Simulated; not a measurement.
All numbers below come from DFT PBE, scalar-relativistic, plane waves, PAW. Settings: cutoff 420 eV, Γ-centred meshes spaced at most about 0.3 Å⁻¹, and about 0.25 Å⁻¹ or finer for metals (2π included), Gaussian smearing. Spin is collinear in cells that carry moments; the others ran without spin or lost their moments.

All energies are static (0 K, no zero-point motion).

Two relaxed structures of TaRu4:

A. (parallel moments up to 0.4 μB)

```cif
data_structure
_symmetry_space_group_name_H-M 'I4/mmm'
_symmetry_Int_Tables_number 139
_cell_length_a 3.2108
_cell_length_b 3.2108
_cell_length_c 14.6231
_cell_angle_alpha 90.000
_cell_angle_beta 90.000
_cell_angle_gamma 90.000
_cell_volume 150.75
loop_
_atom_site_label
_atom_site_type_symbol
_atom_site_symmetry_multiplicity
_atom_site_Wyckoff_symbol
_atom_site_fract_x
_atom_site_fract_y
_atom_site_fract_z
_atom_site_occupancy
Ta1 Ta 2 a 0.00000 0.00000 0.00000 1
Ru1 Ru 4 e 0.50000 0.50000 0.28832 1
Ru2 Ru 4 e 0.00000 0.00000 0.39744 1
```

B. (no moments)

```cif
data_structure
_symmetry_space_group_name_H-M 'P6_3/mmc'
_symmetry_Int_Tables_number 194
_cell_length_a 2.7702
_cell_length_b 2.7702
_cell_length_c 22.0780
_cell_angle_alpha 90.000
_cell_angle_beta 90.000
_cell_angle_gamma 120.000
_cell_volume 146.72
loop_
_atom_site_label
_atom_site_type_symbol
_atom_site_symmetry_multiplicity
_atom_site_Wyckoff_symbol
_atom_site_fract_x
_atom_site_fract_y
_atom_site_fract_z
_atom_site_occupancy
Ta1 Ta 2 c 0.33333 0.66667 0.25000 1
Ru1 Ru 4 f 0.33333 0.66667 0.85665 1
Ru2 Ru 4 f 0.33333 0.66667 0.04740 1
```

Question: Which would you expect to be lower, and how large is the difference?

Answer: B is lower, by 85 meV/atom. A has space group I4/mmm (No. 139), 15.1 Å³/atom and no gap on its mesh; B has Ta and Ru ordered on hcp sites, space group P6_3/mmc (No. 194), 14.7 Å³/atom and no gap. Counting all near atoms (those within 1.25 times the shortest distance at each site; a plus sign parts nearer from farther groups; a slash parts the counts of unlike sites), A has Ta 8+6, Ru 9+1/14 and B has Ta 12, Ru 12. Their magnetic states differ too. Even the lower one lies +0.03 eV/atom against the reference forms of the elements (uncorrected), so neither is stable at this level. In A, around Ta lie 8 Ru at 2.72 Å, 2 Ru at 3.10 Å and 4 Ta at 3.21 Å; Ru on its first site has 4 Ru at 2.53 Å, 5 Ru at 2.72–2.78 Å, 1 Ta at 3.10 Å and 4 Ru at 3.21 Å; Ru on its second site has 5 Ru at 2.72–2.78 Å, 4 Ta at 2.72 Å, 1 Ru at 3.00 Å and 4 Ru at 3.21 Å. In B, Ta has 6 Ta at 2.77 Å and 6 Ru at 2.85 Å; Ru on its first site is surrounded by 9 Ru at 2.65–2.77 Å and 3 Ta at 2.85 Å; Ru on its second site has 12 Ru at 2.63–2.77 Å. Both come from invented guesses.

These runs have no spin–orbit coupling, which can matter for Ta. The magnetic state reached may not be the lowest. Cells relaxed within their symmetry can be saddle points. Some candidate types were left out of the draw beforehand, so a known form may be missing.
